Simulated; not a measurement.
# SiO2: a closer look at a trial structure

The task, for SiO2: see how the gap depends on the functional.

Method: DFT PBE+D3(BJ), scalar-relativistic, plane waves, PAW, unless a step names another level.

1 further run of the same task is left out (set aside as unsound or not needed).

## (1) The system as given

Symmetry: P-3m1, No. 164, trigonal system. The conventional cell has a = 2.687 Å, b = 2.687 Å, c = 4.597 Å, α = 90.00°, β = 90.00°, γ = 120.00°. Around Si (site symmetry -3m) lie 6 O at 1.80 Å. O (site symmetry 3m) is surrounded by 3 Si at 1.80 Å.

As a file:

```xyz
3
Lattice="2.6865 -0.0152 0.0000 -1.3300 2.3342 0.0000 0.0000 0.0001 4.5972" Properties=species:S:1:pos:R:3 pbc="T T T"
Si    0.6782    1.1595    0.0000
O     2.0171    0.3763    0.9156
O    -0.6606    1.9427    3.6816
```

It is the end of an earlier relaxation with the same method, from a generated guess; it is a trial structure. At a tolerance of 0.02 Å it has space group P-3m1 (No. 164); it has 9.58 Å³/atom, an uncorrected energy of -2.54 eV/atom over the elements and, on its mesh, gap 6.14 eV.

## (2) The same geometry with r2SCAN

Input file input.yaml:

```yaml
crystal:
  lattice:
    - [2.6864777424, -0.0152494579, -1.53914e-05]
    - [-1.3300315084, 2.3341841465, 4.9041e-05]
    - [-2.55798e-05, 7.71795e-05, 4.5971875214]
  atoms:
    - { symbol: Si, position: [0.5, 0.5, 0.0] }
    - { symbol: O, position: [0.8333304083, 0.1666531583, 0.1991609315] }
    - { symbol: O, position: [0.1666695917, 0.8333468417, 0.8008390685] }
basis:
  ecutwfc: 500
kpoints:
  mp_grid: { grid: [10, 10, 6] }
  band_path:
    path:
      - [[0.0, 0.0, 0.0], [0.49999993, 3.3e-07, 7.31e-06], [0.33333328, 0.33333371, 2.762e-05], [0.0, 0.0, 0.0], [0.0, 0.0, 0.5], [0.49999993, 3.3e-07, 0.50000731], [0.33333328, 0.33333371, 0.50002762], [0.0, 0.0, 0.5]]
      - [[0.49999993, 3.3e-07, 0.50000731], [0.49999993, 3.3e-07, 7.31e-06]]
      - [[0.33333328, 0.33333371, 0.50002762], [0.33333328, 0.33333371, 2.762e-05]]
    npoints: 14
hamiltonian:
  xc: r2scan
scf:
  occupations: { method: gaussian, width: 0.02 }
  n_extra_bands: 7
output:
  forces: true
  stress: true
  eigenvalues: true
  populations: true
  dos: { projected: true, de: 0.02, nscf_kmesh: { grid: [15, 15, 9] } }
  bader: true
```

The run is started by

```console
$ dft run input.yaml --threads 1 --pin off --max-ram 2560MiB --backend cpu --events-out ev --progress --plain --runs-dir out
```

The program printed:

```text
Warning: 4 symmetry operations that the atoms keep within the bar at which the run's group was sought (crystal.symmetry.tolerance 1.0e-5, or twice it) were not taken beside the 2 unitary ones that the detection took (of a slab, those that keep its plane). If the more symmetric cell is meant, write the vectors of crystal.lattice to more decimals, or, with the positions in fractional coordinates, give it by lengths and angles (which lays the cell in the standard orientation, to which the deck's other Cartesian keys then refer), with the lengths that are meant to be equal typed equal, the angles likewise, and each angle that the symmetry fixes typed at its exact value (of a frozen-density pass: in the run whose state it reads). The detection then takes those 4 too, where the atoms keep them as a group. The lattice (crystal.lattice as typed, or as saved on a frozen-density pass laid at its state's geometry) misses each of them by more than the tolerance, the farthest off changing a squared length by the fraction 6.4e-5. The run does not impose them: its cell is that one, or, where this deck is also told that its lattice was moved onto its group, that cell laid onto the operations that were taken. If the cell is strained on purpose, what lies past the tolerance is rightly left out.
Warning: RAYON_NUM_THREADS=1 ignored (pool sized by the plan → 1); use --threads N
scf.n_extra_bands = 7 over 8 filled bands (N_el = 16.0): the run solves 15 bands
Engine: dft, x86_64-unknown-linux-gnu
Pseudopotentials: kind: paw
Pseudopotential: Si, paw, valence charge 4, recommended cutoff 500 eV (meta_gga), Si.paw
Pseudopotential: O, paw, valence charge 6, recommended cutoff 500 eV (meta_gga), O.paw
Functional definition: r2SCAN
  parameter k0 = 0.174
  parameter k1 = 0.065
  parameter a1 = 4.9479
  exchange = r2scan_x(k0 = k0, k1 = k1, a1 = a1)
  correlation = r2scan_c
Crystal: 3 atoms, lattice volume = 28.734 Å³
Basis set: ecut = 500 eV, 713 PW (Γ), exchange–correlation on 80×80×144 points (64 copies of the dense FFT grid, shifted against one another)
Bands: 15, of which v1, the nominal top of the filled ones, is band 8 counted from 1 (7 counted from 0)
Symmetry: 2 space group operations
Space group: P-1 (ITA 2), of the structure as read, at distance tolerance 3.1e-5 Å
k-points: 304 of 600
Non-local potential: Si, projectors of the file, l = 0: 2, l = 1: 2, l = 2: 2
Non-local potential: O, projectors of the file, l = 0: 2, l = 1: 2, l = 2: 1
PAW form: soft (Blöchl's): semilocal exchange-correlation on the pseudo side does not see the compensation charge
PAW frozen core: Si, regenerated for the run's functional (the file was generated under x = pbe(κ = 0.804, μ = 0.2195149727645171), c = pbe(β = 0.06672455060314922))
PAW frozen core: O, regenerated for the run's functional (the file was generated under x = pbe(κ = 0.804, μ = 0.2195149727645171), c = pbe(β = 0.06672455060314922))
PAW one-centre angular grid: Si, 302 points (default); XC on 160 Gauss nodes
PAW one-centre angular grid: O, 302 points (default); XC on 160 Gauss nodes
Initial density: superposition of atomic densities (neutral atoms: chi_scale 0, normalization atom), corrected by the library's trained network
Initial wavefunctions: pseudopotential atomic-orbital guess
Functional: x = r2scan, c = r2scan; τ floored in thin density (d = 2e-4 eV/Å³)
SCF iter   1: F=—  HF=-1778.944395 eV  |F-HF|=—  |Δ(HF+E_count)|=         —  Δρ=9.23e-3  dr2=3.35e-2  dr2_τ=2.46e-1  ethr=1.77e-3  ⟨swp⟩=6.9  Hψ=32748  notcnv=0  defer=5
preconditioner: auto → none  [insulator: Δε(μ)=6.949 eV  Ē_g=22.016 eV  σ=0.020 eV  W_gap=1.00  n_scr=2 (ndim 8)  ℏωp=27.7 eV  f_vac=0.089  D(μ)=0.00/eV (n_scr^D=0)  ε∞_Penn≈2.6]
SCF iter   2: F=—  HF=-1779.085479 eV  |F-HF|=—  |Δ(HF+E_count)|=   1.41e-1  Δρ=5.56e-3  dr2=3.21e-3  dr2_τ=8.16e-4  ethr=2.09e-4  ⟨swp⟩=3.0  Hψ=12400  notcnv=0  defer=446
SCF iter   3: F=—  HF=-1779.085657 eV  |F-HF|=—  |Δ(HF+E_count)|=   1.78e-4  Δρ=2.07e-3  dr2=5.76e-4  dr2_τ=5.47e-5  ethr=2.00e-5  ⟨swp⟩=3.0  Hψ=8163  notcnv=0  defer=446
SCF iter   4: F=—  HF=-1779.085633 eV  |F-HF|=—  |Δ(HF+E_count)|=   2.37e-5  Δρ=4.91e-4  dr2=4.49e-5  dr2_τ=6.33e-6  ethr=3.60e-6  ⟨swp⟩=2.8  Hψ=8057  notcnv=0  defer=446
SCF iter   5: F=—  HF=-1779.085620 eV  |F-HF|=—  |Δ(HF+E_count)|=   1.37e-5  Δρ=8.56e-5  dr2=7.79e-7  dr2_τ=1.19e-7  ethr=2.81e-7  ⟨swp⟩=2.6  Hψ=6226  notcnv=0  defer=446
SCF iter   6: F=—  HF=-1779.085620 eV  |F-HF|=—  |Δ(HF+E_count)|=   3.16e-7  Δρ=2.58e-5  dr2=1.66e-7  dr2_τ=8.88e-9  ethr=6.25e-10  ⟨swp⟩=10.8  Hψ=26203  notcnv=0
SCF iter   7: F=-1779.085620 eV  HF=-1779.085620 eV  |F-HF|=9.97e-10  |Δ(HF+E_count)|=   8.11e-9  Δρ=6.12e-6  dr2=7.52e-9  dr2_τ=4.49e-10  ethr=6.25e-10  ⟨swp⟩=5.0  Hψ=14227  notcnv=0
SCF 1 converged in 7 iterations: F = -1779.085620 eV  dr2 = 7.52e-9
NSCF: frozen V_eff on 129 k-points
NSCF: frozen V_eff on 1013 k-points
SCF converged after 7 iterations
Free energy (F): -1779.085620 eV
Harris-Foulkes:  -1779.085620 eV  (|F-HF|=9.97e-10)
Internal energy: -1779.085620 eV  (E = F + TS)
E sigma→0 (E₀):  -1779.085620 eV
Fermi energy:    9.137542 eV
--- Per-component energies (eV) ---
  E_band       = -31.695957
  E_kinetic    = 407.082209
  E_local      = -856.783560  (includes V_loc(G=0)·N_el)
  E_nonlocal   = 115.490499
  E_hartree    = 315.411061
  E_xc         = -201.657270
  E_vxc        = -266.913376  (∫ρ·V_xc dr)
  E_paw        = -840.400457  (= ΣΔE_a)
  E_vpaw       = -77.800287  (= ΣTr[D̂ρ^β])
  E_aug_tail   = 0.002107  (compensation charges beyond the density's cutoff)
  E_vtau       = 16.405967  (kinetic-family band-sum trace: ∫τ·v_τ [+ j·A + Jᵃ·Aᵃ] dr)
  E_ewald      = -718.089894
  E_core_change = -0.140315  (= ΣΔE_core)
  E_smearing   = -0.000000  (= −TS)
  E_closure    = -0.000000  (closes the sum)
  Σ components = -1779.085620   (vs F -1779.085620, Δ=0.00e0)
--- Forces (eV/Å), atoms counted from 1 ---
  atom   1  Si     0.00000000     0.00000000     0.00000000
  atom   2  O     -0.00000595     0.00002075    -0.54549230
  atom   3  O      0.00000595    -0.00002075     0.54549230
  max |Σ_I F_I| component: 0.00e0 eV/Å
--- Stress (GPa, compression-positive) ---
       -5.069288      -0.000123       0.000064
       -0.000122      -5.069690      -0.000169
        0.000064      -0.000169      -4.146650
  P = ⅓ Tr σ = -4.7619 GPa (-47.619 kbar)
--- Band table (eV; the first three rows and the last of 304) ---
  k-point 0: bands = ["-16.8281", "-12.9683", "0.1000", "3.2634", "3.2634", "4.4179", "4.4179", "5.3880", "12.6317", "14.8142", "20.0509", "20.0509", "20.3428", "23.3902", "23.3902"]
  k-point 1: bands = ["-16.8111", "-13.0099", "0.3033", "3.2689", "3.2689", "4.4125", "4.4125", "5.0836", "12.8807", "14.8171", "20.0335", "20.0335", "20.0801", "23.3427", "23.3427"]
  k-point 2: bands = ["-16.7762", "-13.0933", "0.7860", "3.2802", "3.2802", "4.4016", "4.4016", "4.4204", "13.4025", "14.8053", "19.5376", "19.9995", "19.9995", "23.2497", "23.2498"]
  k-point 303: bands = ["-13.9768", "-12.9332", "-2.8747", "-1.0982", "1.5177", "3.8313", "3.9062", "4.3959", "14.4600", "16.5699", "19.4123", "21.9823", "22.1611", "22.7137", "23.1532"]
--- Löwdin populations: 3 sites ---
  site symbol       q [e]
     0     Si      2.3044
     1      O      6.7344
     2      O      6.7344
  spilling = 0.014179 (of n_electrons = 16.000000)
--- Bader charges: 3 sites ---
  site symbol  charge [e]  shift [e]
     0     Si      3.3110     0.0122
     1      O     -1.6555     0.0061
     2      O     -1.6555     0.0061
  estimated error of the sums over rays = 5.5e-4 e
```

It took 45 s on 1 thread of Intel Xeon 6975P-C (Granite Rapids), shared host; peak memory 0.66 GiB.

Site by site:

```
atom  Löwdin electrons  Bader charge (e)  Bader volume (Å³)
 Si1              2.30             +3.31                2.6
  O2              6.73             -1.66               13.1
  O3              6.73             -1.66               13.1
```

The Löwdin counts miss 0.23 of the 16 electrons, which the atomic orbitals do not span, so they are no charges.

bands.tsv at the labelled points (eV, zero at the valence-band top; the bands nearest the gap):

```tsv
point	band 5	band 6	band 7	band 8	band 9	band 10
Γ	-2.38	-1.22	-1.22	-0.25	6.99	9.17
M	-4.18	-2.37	-1.65	-1.24	8.71	11.28
K	-5.92	-4.25	-1.25	-1.25	11.30	13.72
Γ	-2.38	-1.22	-1.22	-0.25	6.99	9.17
A	-2.36	-1.61	-1.25	-1.25	8.05	9.14
L	-4.12	-1.81	-1.74	-1.25	8.82	10.93
H	-6.14	-4.46	-0.85	-0.85	11.53	14.29
A	-2.36	-1.61	-1.25	-1.25	8.05	9.14
L	-4.12	-1.81	-1.74	-1.25	8.82	10.93
M	-4.18	-2.37	-1.65	-1.24	8.71	11.28
H	-6.14	-4.46	-0.85	-0.85	11.53	14.29
K	-5.92	-4.25	-1.25	-1.25	11.30	13.72
```

Highest filled and lowest empty level along the path:

```
distance (1/Å)  highest filled (eV)  lowest empty (eV)
          0.00                -0.25               6.99
          0.39                -0.02               8.20
          0.77                -0.25               9.49
          1.16                -1.00               8.83
          1.46                -1.20               8.85
          1.68                -1.04               9.86
          1.91                -1.02              10.98
          2.13                -1.25              11.30
          2.58                -0.56              10.88
          3.02                -0.07               9.70
          3.47                -0.11               7.46
          3.79                -0.31               7.04
          3.98                -0.73               7.38
          4.18                -1.24               7.83
          4.37                -1.25               8.05
          4.76                -0.94               9.05
          5.14                -0.77               9.55
          5.53                -1.09               8.93
          5.83                -1.19               8.96
          6.06                -0.91               9.93
          6.28                -0.77              11.09
          6.50                -0.85              11.53
          6.95                -0.60              10.87
          7.39                -0.70              10.04
          7.84                -1.15               8.45
          8.11                -1.24               8.82
          8.31                -1.20               8.78
          8.50                -1.21               8.73
          8.70                -1.24               8.71
          8.84                -0.87              11.52
          9.04                -1.00              11.46
          9.23                -1.17              11.36
          9.43                -1.25              11.30
```

Counts of states by energy window (eV from the valence-band top), total and by projection:

| from | to | total | Si 3s | Si 3p | O 2s | O 2p |
| --- | --- | --- | --- | --- | --- | --- |
| -6 | -5 | 1.29 | 0.05 | 0.15 | 0.13 | 0.94 |
| -5 | -4 | 1.34 | 0.02 | 0.18 | 0.07 | 1.05 |
| -4 | -3 | 1.06 | 0.01 | 0.12 | 0.02 | 0.89 |
| -3 | -2 | 1.69 | 0.01 | 0.08 | 0.04 | 1.53 |
| -2 | -1 | 2.20 | 0.00 | 0.04 | 0.02 | 2.09 |
| -1 | 0 | 1.80 | 0.00 | 0.01 | 0.02 | 1.75 |
| 0 | 1 | 0.01 | 0.00 | 0.00 | 0.00 | 0.01 |
| 1 | 2 | 0.00 | 0.00 | 0.00 | 0.00 | 0.00 |
| 2 | 3 | 0.00 | 0.00 | 0.00 | 0.00 | 0.00 |
| 3 | 4 | 0.00 | 0.00 | 0.00 | 0.00 | 0.00 |
| 4 | 5 | 0.00 | 0.00 | 0.00 | 0.00 | 0.00 |
| 5 | 6 | 0.00 | 0.00 | 0.00 | 0.00 | 0.00 |
| 6 | 7 | 0.00 | 0.00 | 0.00 | 0.00 | 0.00 |
| 7 | 8 | 0.05 | 0.03 | 0.00 | 0.01 | 0.01 |
| 8 | 9 | 0.25 | 0.12 | 0.01 | 0.04 | 0.05 |
| 9 | 10 | 1.08 | 0.48 | 0.10 | 0.10 | 0.22 |
| 10 | 11 | 1.07 | 0.34 | 0.32 | 0.11 | 0.20 |

Below -6 eV lie 7 or so more states.

## (3) Seeking the band edges over the whole zone (r2SCAN)

Input file input.yaml:

```yaml
crystal:
  lattice:
    - [2.6864777424, -0.0152494579, -1.53914e-05]
    - [-1.3300315084, 2.3341841465, 4.9041e-05]
    - [-2.55798e-05, 7.71795e-05, 4.5971875214]
  atoms:
    - { symbol: Si, position: [0.5, 0.5, 0.0] }
    - { symbol: O, position: [0.8333304083, 0.1666531583, 0.1991609315] }
    - { symbol: O, position: [0.1666695917, 0.8333468417, 0.8008390685] }
basis:
  ecutwfc: 500
kpoints:
  mp_grid: { grid: [10, 10, 6] }
  band_path: { path: [VBM, CBM], npoints: 2 }
hamiltonian:
  xc: r2scan
scf:
  occupations: { method: gaussian, width: 0.02 }
output:
  forces: false
  stress: false
  eigenvalues: true
checkpoint:
  read: start.run
  write: ck
  compress: false
  write_wavefunctions: false
  write_every: 100000
```

The run is started by

```console
$ dft run input.yaml --threads 1 --pin off --max-ram 2560MiB --backend cpu --events-out ev --progress --plain --runs-dir out
```

The program printed:

```text
[... 58 lines left out ...]
SCF converged after 2 iterations
Free energy (F): -1779.085620 eV
Harris-Foulkes:  -1779.085620 eV  (|F-HF|=7.54e-10)
Internal energy: -1779.085620 eV  (E = F + TS)
E sigma→0 (E₀):  -1779.085620 eV
Fermi energy:    9.137572 eV
--- Per-component energies (eV) ---
  E_band       = -31.695495
  E_kinetic    = 407.081820
  E_local      = -856.782335  (includes V_loc(G=0)·N_el)
  E_nonlocal   = 115.490248
  E_hartree    = 315.410260
  E_xc         = -201.657278
  E_vxc        = -266.913358  (∫ρ·V_xc dr)
  E_paw        = -840.400233  (= ΣΔE_a)
  E_vpaw       = -77.800099  (= ΣTr[D̂ρ^β])
  E_aug_tail   = 0.002107  (compensation charges beyond the density's cutoff)
  E_vtau       = 16.405951  (kinetic-family band-sum trace: ∫τ·v_τ [+ j·A + Jᵃ·Aᵃ] dr)
  E_ewald      = -718.089894
  E_core_change = -0.140315  (= ΣΔE_core)
  E_smearing   = -0.000000  (= −TS)
  E_closure    = 0.000000  (closes the sum)
  Σ components = -1779.085620   (vs F -1779.085620, Δ=0.00e0)
--- Band table (eV; the first three rows and the last of 304) ---
  k-point 0: bands = ["-16.8280", "-12.9683", "0.1000", "3.2634", "3.2634", "4.4179", "4.4179", "5.3881", "12.6317", "14.8142", "20.0509", "20.0509"]
  k-point 1: bands = ["-16.8110", "-13.0099", "0.3033", "3.2690", "3.2690", "4.4125", "4.4125", "5.0836", "12.8807", "14.8171", "20.0335", "20.0335"]
  k-point 2: bands = ["-16.7762", "-13.0932", "0.7861", "3.2803", "3.2803", "4.4016", "4.4016", "4.4204", "13.4025", "14.8053", "19.5376", "19.9995"]
  k-point 303: bands = ["-13.9767", "-12.9332", "-2.8747", "-1.0982", "1.5177", "3.8313", "3.9062", "4.3959", "14.4600", "16.5699", "19.4123", "21.9823"]
```

Wall time 11 s (1 thread of Intel Xeon 6975P-C (Granite Rapids), shared host); peak memory 0.47 GiB.

start.run is the saved state of the run that this one goes on from.

## (4) Levels beside the edges (r2SCAN)

input.yaml, as its differences from that of step 3:

```diff
@@ -13,3 +13,2 @@
   mp_grid: { grid: [10, 10, 6] }
-  band_path: { path: [VBM, CBM], npoints: 2 }
 hamiltonian:
@@ -22,2 +21,35 @@
   eigenvalues: true
+  eigenstates:
+    kpoints:
+      - [0.098958, 0.098958, 0.0]
+      - [0.107509324, 0.094724378, -8.1e-08]
+      - [0.090406676, 0.103191622, 8.1e-08]
+      - [0.098909459, 0.106387939, 2.46e-07]
+      - [0.099006541, 0.091528061, -2.46e-07]
+      - [0.098957951, 0.098958156, 0.014633302]
+      - [0.098958049, 0.098957844, -0.014633302]
+      - [0.104970376, 0.101218138, 1.16e-07]
+      - [0.092945624, 0.096697862, -1.16e-07]
+      - [0.105004665, 0.095964488, 0.01034725]
+      - [0.092911335, 0.101951512, -0.01034725]
+      - [0.098923642, 0.104211871, 0.010347481]
+      - [0.098992358, 0.093704129, -0.010347481]
+      - [0.103867056, 0.100803485, 0.008448636]
+      - [0.094048944, 0.097112515, -0.008448636]
+      - [0.0, 0.0, 0.0]
+      - [0.008551324, -0.004233622, -8.1e-08]
+      - [-0.008551324, 0.004233622, 8.1e-08]
+      - [-4.8541e-05, 0.007429939, 2.46e-07]
+      - [4.8541e-05, -0.007429939, -2.46e-07]
+      - [-4.9e-08, 1.56e-07, 0.014633302]
+      - [4.9e-08, -1.56e-07, -0.014633302]
+      - [0.006012376, 0.002260138, 1.16e-07]
+      - [-0.006012376, -0.002260138, -1.16e-07]
+      - [0.006046665, -0.002993512, 0.01034725]
+      - [-0.006046665, 0.002993512, -0.01034725]
+      - [-3.4358e-05, 0.005253871, 0.010347481]
+      - [3.4358e-05, -0.005253871, -0.010347481]
+      - [0.004909056, 0.001845485, 0.008448636]
+      - [-0.004909056, -0.001845485, -0.008448636]
+    e_range: [-8.488431, 8.488431]
 checkpoint:
```

The run is started by

```console
$ dft run input.yaml --threads 1 --pin off --max-ram 2560MiB --backend cpu --events-out ev --progress --plain --runs-dir out
```

The program printed:

```text
[... 34 lines left out ...]
SCF 1 converged in 2 iterations: F = -1779.085620 eV  dr2 = 5.64e-10
NSCF: frozen V_eff on 30 k-points
SCF converged after 2 iterations
Free energy (F): -1779.085620 eV
Harris-Foulkes:  -1779.085620 eV  (|F-HF|=7.54e-10)
Internal energy: -1779.085620 eV  (E = F + TS)
E sigma→0 (E₀):  -1779.085620 eV
Fermi energy:    9.137572 eV
--- Per-component energies (eV) ---
  E_band       = -31.695495
  E_kinetic    = 407.081820
  E_local      = -856.782335  (includes V_loc(G=0)·N_el)
  E_nonlocal   = 115.490248
  E_hartree    = 315.410260
  E_xc         = -201.657278
  E_vxc        = -266.913358  (∫ρ·V_xc dr)
  E_paw        = -840.400233  (= ΣΔE_a)
  E_vpaw       = -77.800099  (= ΣTr[D̂ρ^β])
  E_aug_tail   = 0.002107  (compensation charges beyond the density's cutoff)
  E_vtau       = 16.405951  (kinetic-family band-sum trace: ∫τ·v_τ [+ j·A + Jᵃ·Aᵃ] dr)
  E_ewald      = -718.089894
  E_core_change = -0.140315  (= ΣΔE_core)
  E_smearing   = -0.000000  (= −TS)
  E_closure    = 0.000000  (closes the sum)
  Σ components = -1779.085620   (vs F -1779.085620, Δ=0.00e0)
--- Band table (eV; the first three rows and the last of 304) ---
  k-point 0: bands = ["-16.8280", "-12.9683", "0.1000", "3.2634", "3.2634", "4.4179", "4.4179", "5.3881", "12.6317", "14.8142", "20.0509", "20.0509"]
  k-point 1: bands = ["-16.8110", "-13.0099", "0.3033", "3.2690", "3.2690", "4.4125", "4.4125", "5.0836", "12.8807", "14.8171", "20.0335", "20.0335"]
  k-point 2: bands = ["-16.7762", "-13.0932", "0.7861", "3.2803", "3.2803", "4.4016", "4.4016", "4.4204", "13.4025", "14.8053", "19.5376", "19.9995"]
  k-point 303: bands = ["-13.9767", "-12.9332", "-2.8747", "-1.0982", "1.5177", "3.8313", "3.9062", "4.3959", "14.4600", "16.5699", "19.4123", "21.9823"]
```

It took 6.1 s on 1 thread of Intel Xeon 6975P-C (Granite Rapids), shared host; peak memory 0.47 GiB.

The search puts the valence top at k = (0.099, 0.099, 0.000) and the conduction bottom at (0.000, 0.000, 0.000), 6.99 eV apart.

Curvature masses (electron masses; step 0.02 1/Å; n/a where the band is flat or the point is no extremum):

```
 carrier  band     x     y     z  [110]  [101]  [011]  [111]
    hole     8  4.84  2.43  1.02   2.03   1.44   1.57   1.47
electron     9  0.37  0.37  0.73   0.37   0.49   0.49   0.44
```

## (5) Comparison of the levels of theory

```
     level  gap (eV)  pressure (GPa)  CPU time  against the first
PBE+D3(BJ)      6.14             0.0      29 s                × 1
    r2SCAN      6.99            -4.8      45 s              × 1.5
```

All at the geometry relaxed with the first.

## (6) Results

```
                                              quantity                                         value
                                          gap (r2SCAN)                 6.99 eV, indirect on the path
                                Bader charges (r2SCAN)                           Si +3.31, O -1.66 e
                            gap over the zone (r2SCAN)                             6.99 eV, indirect
valence top, conduction bottom (fractional k) (r2SCAN)  (0.099, 0.099, 0.000), (0.000, 0.000, 0.000)
                                  hole masses (r2SCAN)  1.02 to 4.84 m0 along the directions sampled
                              electron masses (r2SCAN)  0.37 to 0.73 m0 along the directions sampled
```

What this shows: The gap runs from 6.14 eV with PBE+D3(BJ) to 6.99 eV with r2SCAN. At this fixed cell r2SCAN gives -4.8 GPa, so it would relax to a smaller volume.
